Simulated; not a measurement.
## Rh in Cu(111), 2x2: scattering by a point defect

Wanted: the reflection from a plane of defects, Rh in Cu(111), 2x2, and the resistivity it implies.

Main program and level: unnamed code; plane-wave DFT, PBE, PAW files; ballistic transport by layer matching (Landauer), zero bias, in the first sound run; inputs show where later runs differ.

**1. Set-up**

The cell holds 44 atoms: 43 Cu and 1 Rh. Cell: a = 5.112 Å, b = 5.112 Å, c = 23.005 Å, α = 86.8°, β = 93.2°, γ = 120.0°. It derives from Cu. Regions: lead, 24 atoms (24 Cu); scattering region, 20 atoms (19 Cu and 1 Rh). The structure is stacked along c, and the current runs across the ab planes.

**2. Transmission at ideal sites**

The defect sits in one plane of the supercell, all atoms on ideal sites; the layers about the cell's end are the lead. The mesh across the current, 12×12, is finer than the density's, because channels open and close sharply across the zone. Energies from -0.1 to 0.1 eV in steps of 0.05 eV are too few for the program's thermal sum, so it prints no conductance; for a metal the transmission near the Fermi level serves, at a fraction of the cost.

File input.yaml:

```yaml
crystal:
  lattice:
    - [5.1123254594, 0.0, 0.0]
    - [-2.5561627297, 4.4274037203, 0.0]
    - [-1.2780813649, 0.73790062, 22.9580794202]
  atoms:
    - { symbol: Cu, position: [0.0075757576, 0.9924242424, 0.0454545455] }
    - { symbol: Cu, position: [0.0075757576, 0.4924242424, 0.0454545455] }
    - { symbol: Cu, position: [0.5075757576, 0.9924242424, 0.0454545455] }
    - { symbol: Cu, position: [0.5075757576, 0.4924242424, 0.0454545455] }
    - { symbol: Cu, position: [0.1893939394, 0.3106060606, 0.1363636364] }
    - { symbol: Cu, position: [0.1893939394, 0.8106060606, 0.1363636364] }
    - { symbol: Cu, position: [0.6893939394, 0.3106060606, 0.1363636364] }
    - { symbol: Cu, position: [0.6893939394, 0.8106060606, 0.1363636364] }
    - { symbol: Cu, position: [0.3712121212, 0.1287878788, 0.2272727273] }
    - { symbol: Cu, position: [0.3712121212, 0.6287878788, 0.2272727273] }
    - { symbol: Cu, position: [0.8712121212, 0.1287878788, 0.2272727273] }
    - { symbol: Cu, position: [0.8712121212, 0.6287878788, 0.2272727273] }
    - { symbol: Cu, position: [0.053030303, 0.946969697, 0.3181818182] }
    - { symbol: Cu, position: [0.053030303, 0.446969697, 0.3181818182] }
    - { symbol: Cu, position: [0.553030303, 0.946969697, 0.3181818182] }
    - { symbol: Cu, position: [0.553030303, 0.446969697, 0.3181818182] }
    - { symbol: Cu, position: [0.2348484848, 0.2651515152, 0.4090909091] }
    - { symbol: Cu, position: [0.2348484848, 0.7651515152, 0.4090909091] }
    - { symbol: Cu, position: [0.7348484848, 0.2651515152, 0.4090909091] }
    - { symbol: Cu, position: [0.7348484848, 0.7651515152, 0.4090909091] }
    - { symbol: Rh, position: [0.4166666667, 0.0833333333, 0.5] }
    - { symbol: Cu, position: [0.4166666667, 0.5833333333, 0.5] }
    - { symbol: Cu, position: [0.9166666667, 0.0833333333, 0.5] }
    - { symbol: Cu, position: [0.9166666667, 0.5833333333, 0.5] }
    - { symbol: Cu, position: [0.0984848485, 0.9015151515, 0.5909090909] }
    - { symbol: Cu, position: [0.0984848485, 0.4015151515, 0.5909090909] }
    - { symbol: Cu, position: [0.5984848485, 0.9015151515, 0.5909090909] }
    - { symbol: Cu, position: [0.5984848485, 0.4015151515, 0.5909090909] }
    - { symbol: Cu, position: [0.2803030303, 0.2196969697, 0.6818181818] }
    - { symbol: Cu, position: [0.2803030303, 0.7196969697, 0.6818181818] }
    - { symbol: Cu, position: [0.7803030303, 0.2196969697, 0.6818181818] }
    - { symbol: Cu, position: [0.7803030303, 0.7196969697, 0.6818181818] }
    - { symbol: Cu, position: [0.4621212121, 0.0378787879, 0.7727272727] }
    - { symbol: Cu, position: [0.4621212121, 0.5378787879, 0.7727272727] }
    - { symbol: Cu, position: [0.9621212121, 0.0378787879, 0.7727272727] }
    - { symbol: Cu, position: [0.9621212121, 0.5378787879, 0.7727272727] }
    - { symbol: Cu, position: [0.1439393939, 0.8560606061, 0.8636363636] }
    - { symbol: Cu, position: [0.1439393939, 0.3560606061, 0.8636363636] }
    - { symbol: Cu, position: [0.6439393939, 0.8560606061, 0.8636363636] }
    - { symbol: Cu, position: [0.6439393939, 0.3560606061, 0.8636363636] }
    - { symbol: Cu, position: [0.3257575758, 0.1742424242, 0.9545454545] }
    - { symbol: Cu, position: [0.3257575758, 0.6742424242, 0.9545454545] }
    - { symbol: Cu, position: [0.8257575758, 0.1742424242, 0.9545454545] }
    - { symbol: Cu, position: [0.8257575758, 0.6742424242, 0.9545454545] }
kpoints:
  mp_grid: { grid: [5, 5, 1] }
hamiltonian:
  xc: pbe
scf:
  occupations: { method: fermi_dirac, width: 0.1 }
output:
  transmission: { leads: [[0, 4]], kmesh: [12, 12], e_range: [-0.1, 0.1], de: 0.05 }
  write_potential: true
  write_density: true
  volumetric_format: npy
  elf: true
```

Launch:

```sh
$ dft run input.yaml --threads 8 --pin off --max-ram 15360MiB --backend cpu --events-out ev --progress --plain --runs-dir out
```

Numbers of over 12 decimals in the logs are rounded to 6 here.

The log of the run:

```text
Engine: dft, aarch64-unknown-linux-gnu
Pseudopotentials: kind: paw
Pseudopotential: Cu, paw, valence charge 19, recommended cutoff 420 eV (normal), Cu.paw
Pseudopotential: Rh, paw, valence charge 17, recommended cutoff 420 eV (normal), Rh.paw
Functional definition: PBE
  parameter kappa = 0.804
  parameter beta = 0.066725
  exchange = pbe_x(kappa = kappa, mu = beta*pi^2/3)
  correlation = pbe_c(beta = beta)
Crystal: 44 atoms, lattice volume = 519.641 Å³
Basis set: ecut = 420 eV, 10219 PW (Γ)
Bands: 501, of which v1, the nominal top of the filled ones, is band 417 counted from 1 (416 counted from 0)
Symmetry: 4 space group operations
Space group: C2/m (ITA 12), of the structure as read, at distance tolerance 8.0e-5 Å
k-points: 9 of 25
Non-local potential: Cu, projectors of the file, l = 0: 3, l = 1: 2, l = 2: 3, l = 3: 1
Non-local potential: Rh, projectors of the file, l = 0: 3, l = 1: 2, l = 2: 2, l = 3: 1
PAW form: soft (Blöchl's): semilocal exchange-correlation on the pseudo side does not see the compensation charge
PAW one-centre angular grid: Cu, 590 points (default); XC on 64 Gauss nodes
PAW one-centre angular grid: Rh, 590 points (default); XC on 64 Gauss nodes
Initial density: superposition of atomic densities (neutral atoms: chi_scale 0, normalization atom), corrected by the library's trained network
Initial wavefunctions: pseudopotential atomic-orbital guess
Functional: x = pbe(κ = 0.804, μ = 0.219515), c = pbe(β = 0.066725)
SCF iter   1: F=—  HF=-291285.263792 eV  |F-HF|=—  |Δ(HF+E_count)|=         —  Δρ=3.75e-3  dr2=8.80e-1  ethr=1.77e-3  ⟨swp⟩=5.0  Hψ=14254  notcnv=0  defer=280
preconditioner: auto → Kerker (q_TF=auto, 2.952 Å⁻¹)  [metal: Δε(μ)=0.010 eV  Ē_g=10.072 eV  σ=0.100 eV  W_gap=0.02  n_scr=240 (ndim 8)  ℏωp=35.8 eV  f_vac=0.000  D(μ)=18.03/eV (n_scr^D=130)]
SCF iter   2: F=—  HF=-291285.260405 eV  |F-HF|=—  |Δ(HF+E_count)|=   3.39e-3  Δρ=1.45e-3  dr2=3.67e-1  ethr=1.06e-4  ⟨swp⟩=1.0  Hψ=5193  notcnv=0  defer=418
SCF iter   3: F=—  HF=-291285.256992 eV  |F-HF|=—  |Δ(HF+E_count)|=   3.41e-3  Δρ=1.17e-3  dr2=1.32e-1  ethr=4.40e-5  ⟨swp⟩=1.0  Hψ=3959  notcnv=0  defer=418
SCF iter   4: F=—  HF=-291285.255229 eV  |F-HF|=—  |Δ(HF+E_count)|=   1.76e-3  Δρ=4.12e-4  dr2=1.03e-2  ethr=1.58e-5  ⟨swp⟩=1.0  Hψ=3959  notcnv=0  defer=418
SCF iter   5: F=—  HF=-291285.255109 eV  |F-HF|=—  |Δ(HF+E_count)|=   1.20e-4  Δρ=1.28e-4  dr2=5.28e-4  ethr=1.24e-6  ⟨swp⟩=2.3  Hψ=4631  notcnv=0  defer=418
SCF iter   6: F=—  HF=-291285.255168 eV  |F-HF|=—  |Δ(HF+E_count)|=   5.89e-5  Δρ=9.12e-5  dr2=1.33e-4  ethr=6.33e-8  ⟨swp⟩=2.2  Hψ=5830  notcnv=0  defer=418
SCF iter   7: F=—  HF=-291285.255156 eV  |F-HF|=—  |Δ(HF+E_count)|=   1.15e-5  Δρ=2.68e-5  dr2=1.39e-5  ethr=1.59e-8  ⟨swp⟩=2.9  Hψ=6016  notcnv=0  defer=418
SCF iter   8: F=—  HF=-291285.255062 eV  |F-HF|=—  |Δ(HF+E_count)|=   9.49e-5  Δρ=9.75e-6  dr2=1.60e-6  ethr=1.66e-9  ⟨swp⟩=2.6  Hψ=6292  notcnv=0  defer=418
SCF iter   9: F=—  HF=-291285.255061 eV  |F-HF|=—  |Δ(HF+E_count)|=   8.40e-8  Δρ=3.14e-6  dr2=1.22e-7  ethr=1.92e-10  ⟨swp⟩=2.2  Hψ=6163  notcnv=0  defer=418
SCF iter  10: F=-291285.255061 eV  HF=-291285.255061 eV  |F-HF|=3.63e-8  |Δ(HF+E_count)|=   1.19e-8  Δρ=2.90e-6  dr2=2.79e-8  ethr=1.20e-11  ⟨swp⟩=8.3  Hψ=16625  notcnv=0
SCF 1 converged in 10 iterations: F = -291285.255061 eV  dr2 = 2.79e-8
  greatest PAW one-centre occupation: 1.000 electrons in one spin orbital (limit 2), on the Cu atom at site 25 (counted from 0), in its partial waves of l = 0
transmission: 135 of 1290 steps passed
transmission: 261 of 1290 steps passed
[...]
transmission: 1290 of 1290 steps passed
SCF converged after 10 iterations
Free energy (F): -291285.255061 eV
Harris-Foulkes:  -291285.255061 eV  (|F-HF|=3.63e-8)
Internal energy: -291284.665691 eV  (E = F + TS)
E sigma→0 (E₀):  -291284.960376 eV
Entropy (-TS):   -0.589371 eV (-13.395 meV/atom)
Fermi energy:    16.933325 eV
--- Per-component energies (eV) ---
  E_band       = -15452.032424
  E_kinetic    = 13474.740236
  E_local      = -175631.965379  (includes V_loc(G=0)·N_el)
  E_nonlocal   = 17109.751695
  E_hartree    = 77265.825683
  E_xc         = -4076.564121
  E_vxc        = -5253.214836  (∫ρ·V_xc dr)
  E_paw        = -75081.752162  (= ΣΔE_a)
  E_vpaw       = -19683.024705  (= ΣTr[D̂ρ^β])
  E_aug_tail   = 0.013576  (compensation charges beyond the density's cutoff)
  E_ewald      = -144344.715219
  E_smearing   = -0.589371  (= −TS)
  E_closure    = -0.000000  (closes the sum)
  Σ components = -291285.255061   (vs F -291285.255061, Δ=0.00e0)
--- Band table (eV; the first three rows and the last of 9) ---
  k-point 0: bands = [... 413 lower, 16.8693, 16.8693, 17.2418, 17.3104, 17.5652, 17.6094, 17.6548, 17.6723, ... 80 higher]
  k-point 1: bands = [... 413 lower, 16.7325, 16.7568, 16.7885, 16.8833, 16.9394, 17.0427, 17.0834, 17.1434, ... 80 higher]
  k-point 2: bands = [... 413 lower, 16.7319, 16.7408, 16.7542, 16.8530, 16.9337, 17.0354, 17.2733, 17.3781, ... 80 higher]
  k-point 8: bands = [... 413 lower, 16.7196, 16.7572, 16.8534, 16.8682, 16.9936, 17.0200, 17.1368, 17.1431, ... 80 higher]
--- Transmission ---
  basis      : 199 plane waves across, 30 finite elements along
  points     : 43, standing for a mesh of 12 x 12
  energies   : 5 from -0.100000 to 0.100000 eV about the Fermi level, 0.050000 eV apart; the leads are filled to 0.000000 eV, and channels, transmission and decay are at 0.000000 eV
  crystal 0  : Cu4, at the sites [0, 4], period 2.0871 Å, over 20.87 Å; its Hamiltonian steps by up to 3.9 meV
    offset         : up to 0.0000 Å between an atom of the period and one for which it stands
    channels       : 3.145833e0 a spin
    conductance    : none, the energies end too early or step too widely for 300 K: set another output.transmission.e_range or a lower de, or, where they end at an eighth of basis.ecutwfc, a higher one
  junction   : crystal 0 to crystal 0, 0.70 to 21.57 Å
    transmission   : 2.596667e0 a spin
    conductance    : none, the energies end too early or step too widely for 300 K: set another output.transmission.e_range or a lower de, or, where they end at an eighth of basis.ecutwfc, a higher one
```

Elapsed: 3.7 min, on 8 threads of Arm Neoverse V1, shared host; peak memory 8.7 GiB.

In the SCF lines HF is the Harris–Foulkes energy and dr2 the Hartree energy of the density residual, in eV; the loop may stop once dr2 is under the threshold and the program's other checks hold. Hψ counts applications of the Hamiltonian.

This step gave:

- free energy: -291285.2551 eV
- energy at zero smearing: -291284.9604 eV
- Fermi energy: 16.93 eV
- cell area: 22.63 Å²
- transmission per spin nearest the Fermi level: 2.597
- open channels per spin nearest the Fermi level: 3.146
- step of the lead's potential: 3.9 meV

Per spin. The transmission, zone mean by energy, zero at the Fermi level:

```
energy (eV)  transmission, zone mean
    -0.1000                     2.49
    -0.0500                     2.55
     0.0000                     2.60
     0.0500                     2.65
     0.1000                     2.66
```

Per spin. The open channels, zone mean, lead by energy, zero at the Fermi level:

```
energy (eV)  open channels, zone mean, lead
    -0.1000                            3.15
    -0.0500                            3.15
     0.0000                            3.15
     0.0500                            3.15
     0.1000                            3.12
```

Transmission over k1 and k2. At 0.0000 eV from the Fermi level.

Values, 12 rows by 12 columns:
```
2.35 3.11 2.39 2.61 2.61 2.39 3.11 2.35 2.52 2.43 2.44 2.52
2.55 2.39 3.22 2.44 2.68 2.44 3.21 2.39 2.54 2.28 2.38 2.44
2.50 2.61 2.44 3.33 2.37 2.37 3.32 2.44 2.61 2.50 2.28 2.43
2.54 2.61 2.68 2.37 2.31 2.73 2.31 2.38 2.68 2.61 2.54 2.52
2.35 2.39 2.44 2.37 2.73 2.94 2.94 2.73 2.38 2.44 2.39 2.35
3.07 3.11 3.21 3.32 2.31 2.94 2.83 2.94 2.31 3.32 3.21 3.11
2.35 2.35 2.39 2.44 2.38 2.73 2.94 2.94 2.73 2.37 2.44 2.39
2.54 2.52 2.54 2.61 2.68 2.38 2.31 2.73 2.31 2.37 2.68 2.61
2.50 2.43 2.28 2.50 2.61 2.44 3.32 2.37 2.37 3.33 2.44 2.61
2.55 2.44 2.38 2.28 2.54 2.39 3.21 2.44 2.68 2.44 3.22 2.39
2.35 2.52 2.44 2.43 2.52 2.35 3.11 2.39 2.61 2.61 2.39 3.11
3.08 2.35 2.55 2.50 2.54 2.35 3.07 2.35 2.54 2.50 2.55 2.35
```
Columns: k1 (b1) from -0.5 to 0.417; rows upwards: k2 (b2) from -0.5 to 0.417.

Open channels over k1 and k2. At 0.0000 eV from the Fermi level.

Ten even steps from '_' (3.00) to '@' (4.00):
```
__@@________@@__________
____@@______@@__________
______@@____@@__________
________________________
________________________
@@@@@@@@__________@@@@@@
________________________
________________________
____________@@____@@____
____________@@______@@__
____________@@________@@
@@__________@@__________
```
Columns: k1 (b1) from -0.5 to 0.417; rows upwards: k2 (b2) from -0.5 to 0.417.

Electrostatic potential energy in the ca plane at fractional y = 0.083, with atoms of Rh and Cu within 0.2 Å of it. With pseudopotentials it is smooth inside the atoms' cores, unlike the true potential.

Values in eV, 8 rows by 16 columns, each cell a mean:
```
 17  17 -14 -11  17  18  19  18 -11 -29  15  18  19  16   6 -27
 18  17 -18 -11  15  16  17  16   3  -7  16  12  14  -3  15  10
 16  17  11  13   1   0  12   8  16  15  14   6  11  -9  15   8
 15  17  14  14   4   5  15  13   0 -17  15  15  18  14   6 -30
 17  17 -14 -11  17  18  19  17 -18 -35  13  18  19  16   6 -27
 18  17 -18 -11  15  16  17  15  -4 -16  15  12  14  -3  15  10
 16  17  11  13   1   0  12   8  16  15  14   6  11  -9  15   8
 15  17  14  14   4   5  15  13   6  -7  16  15  18  14   6 -30
```
Columns run along c (16.0 Å, from fractional 0.11 to 0.80 of the cell; values clipped at the 3rd and 97th percentile), rows up along a (5.1 Å). Atoms in or near the plane, at fractional coordinates: Rh at (0.50, 0.42), Cu at (0.50, 0.92), Cu at (0.77, 0.46), Cu at (0.77, 0.96).

Valence density in the ca plane at fractional y = 0.083, with atoms of Rh and Cu within 0.2 Å of it. It is the smooth field of the valence electrons, not physical close to the nuclei.

Ten steps, logarithmic in the rise over the least value, from '0' (0 e/Å³) to '9' (45 e/Å³), each cell a mean:
```
00000025631000000000001489720000000000003796
00000148851000000000001489620000000000001453
00000148851000000000000255310000000132100110
00000024420012100001100011000011000244100000
00000001100024310012100001000121000233100111
00000000000024310011100122210011000111001454
00000001110012100000001355420000000000003797
00000025631000000000001467631000000000003796
00000148851000000000001467530000000000001453
00000148851000000000001355410000000132100110
00000024420012100001100122100111000244100000
00000001100024310012100000000121000233100111
00000000000024310011100012100011000111001454
00000001110012100000000256410000000000003797
```
Columns run along c (16.0 Å, from fractional 0.11 to 0.80 of the cell), rows up along a (5.1 Å). Atoms in or near the plane, at fractional coordinates: Rh at (0.50, 0.42), Cu at (0.50, 0.92), Cu at (0.77, 0.46), Cu at (0.77, 0.96).

ELF in the ca plane at fractional y = 0.083, with atoms of Rh and Cu within 0.2 Å of it. It is the smooth field of the valence electrons, not physical close to the nuclei.

Ten even steps from '0' (0.17) to '9' (0.81), each cell a mean:
```
10011001200100001111110169300111111111100473
10011016720111111111110168200110010000000110
00011015510110001100010011000000000000000000
10011001100000000000000000010000000010001000
10000000000000000000001111110000000000000000
10000110011001000000001123211000000000000021
10000000000000000000011378621100000000100483
10011002200100000101111699841111100111100473
10011016720111110011111689731110010000000110
00011015510110000000011367411000000000000000
10011001100000000000001122110000000010001000
10000000001000000000001111110000000000000000
10000110011001000000001000000000000000000021
10000000000000000000000012100100010000100483
```
Columns run along c (16.0 Å, from fractional 0.11 to 0.80 of the cell), rows up along a (5.1 Å). Atoms in or near the plane, at fractional coordinates: Rh at (0.50, 0.42), Cu at (0.50, 0.92), Cu at (0.77, 0.46), Cu at (0.77, 0.96).

Over the solved energies the transmission per spin lies between 2.49 and 2.66, out of 3.14 channels of the lead on average (up to 3.15).

**3. Resistance at ideal sites**

This step: plane-wave DFT, PBE, PAW files; ballistic transport by layer matching (Landauer), zero bias; area resistance of the defect plane and resistivity an atomic per cent.

This step gave:

```
area resistance                                                                                 : 0.1955 fΩ m²
T over the leads' mean channel count                                                            : 0.8261
resistivity per at.% scaled from this dense plane, with the factor 3/4 for isotropic scattering : 2.811 µΩ cm
```

Averaged over the energies near the Fermi level, 82.6 % of the channels pass, which makes 0.196 fΩ m².

By hand, with T and the leads' channels N averaged over the energies near the Fermi level: RA = A (h/2e²)(1/T − 1/N) = 22.63×10⁻²⁰ m² × 12 906 Ω × (1/2.599 − 1/3.146) = 0.196 fΩ m². Per atomic per cent: RA × A / V_atom × 0.01 × 3/4 = 2.81 µΩ cm, with the host's V_atom = 11.81 Å³.

[end of part 1 of 3]

[Logs are printed without paths, hosts, clocks, repeated set-up lines and the standing remarks that a program may print on its own settings, such as how far it seeks lower states.]

[Hosts, paths, dates, database ids (printed as entryN), source tags and the programs' standing remarks are cut or masked in the printed files.]
